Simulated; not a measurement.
Theory: DFT PBE, scalar-relativistic, plane waves, PAW. All cells share a 420 eV cutoff and Γ-centred k meshes spaced about 0.3 Å⁻¹ or finer (0.25 for metals, 2π included). No spin polarisation.

All energies are static (0 K, no zero-point motion).

Compare these two cells of Li₂Zr₂O₃, each relaxed at this level.

A.

```xyz
7
Lattice="5.5872 -1.5225 0.0000 5.5872 1.5225 0.0000 -1.8095 0.0000 4.7994" Properties=species:S:1:pos:R:3 pbc="T T T"
Li    9.1455    0.0000    0.7479
Li    0.2193    0.0000    4.0515
Zr    6.2348    0.0000    1.4817
Zr    3.1299    0.0000    3.3177
O     0.0000    0.0000    0.0000
O     2.3076    0.0000    1.2765
O     7.0572    0.0000    3.5229
```

B.

```xyz
7
Lattice="4.4605 0.0000 0.0000 0.0000 4.4605 0.0000 0.0000 0.0000 4.2169" Properties=species:S:1:pos:R:3 pbc="T T T"
Li    2.2302    0.0000    2.1084
Li    0.0000    2.2302    2.1084
Zr    0.0000    0.0000    0.0000
Zr    2.2302    2.2302    0.0000
O     2.2302    0.0000    0.0000
O     0.0000    0.0000    2.1084
O     0.0000    2.2302    0.0000
```

Question: Which would you expect to be lower, and how large is the difference?

Answer: They are level within the accuracy (under 1 meV/atom apart). A has space group C2/m (No. 12), 11.7 Å³/atom and no gap on its mesh; B has space group P4/mmm (No. 123), 12.0 Å³/atom and no gap. Counting O atoms around Li and Zr (those within 1.25 times the shortest such distance or 1.15 times the sum of covalent radii, 1.27 where that leaves under three; a slash parts the counts of unlike sites), A has Li 4, Zr 5 and B has Li 4, Zr 4/6. Both come from trial cells of a structure search.

For metals, differences of a few meV/atom aren't resolved. Trial moments fell under 0.15 μB along the way in C2/m and P4/mmm; another start might hold them. With atoms moved at random, A and B came back.

Wall times, where recorded: PBE single point (2 runs, 7 atoms), 7.5 to 23 s each on one thread; PBE cell relaxation (2 runs, 7 atoms), 38 s to 2.7 min each on one thread; PBE phonon run, 3.5 min on 3 threads. They ran on Intel Xeon Platinum 8488C (Sapphire Rapids). Launch command of the longest: `dft run input.yaml --threads 3 --pin off --max-ram 7680MiB --backend cpu --events-out ev --progress --plain --runs-dir out`. Each time covers all that its run computed. The hosts were shared, and the program was a development build.
